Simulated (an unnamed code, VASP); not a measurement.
**Two plane-wave programs on Fe**

```
Fe
1.0
     3.71924    0.00000    0.00000
    -1.85962    3.22096    0.00000
     0.00000    0.00000    4.26844
Fe
4
Direct
  0.00000 0.00000 0.25000
  0.00000 0.00000 0.75000
  0.33333 0.66667 0.75000
  0.66667 0.33333 0.25000
```

Alike in both runs: functional PBE; k mesh 9 × 9 × 2; occupations gaussian, width 0.1 eV; no spin polarisation.

The unnamed code relaxed the structure, and its values are those at the end. VASP's run is a single point on that final structure, the one shown.

|  | VASP | unnamed code |
| --- | --- | --- |
| version | VASP 6.6.1 | unnamed code |
| potentials or method | VASP PAW PBE potentials, release 64 (Fe) | scalar-relativistic, plane waves, PAW |
| plane-wave cutoff (eV) | 520 | 420 |
| valence electrons in the cell | 32 | 64 |

```tsv
	VASP	unnamed code	unnamed code less VASP
gap on the k mesh at the Fermi level (eV)	none	none	-
pressure (GPa)	-1.1	0.1	+1.14
```

A gap of «none» marks a metal or a gap that the smearing closes. The two sets of potentials don't hold the same shells in valence.

Caveats: the k mesh is coarse (spacing up to 0.74 Å⁻¹), so the values aren't converged; the run has no spin polarisation. Spin polarisation is off, so any magnetic state and its effect on volume and gap are missing.
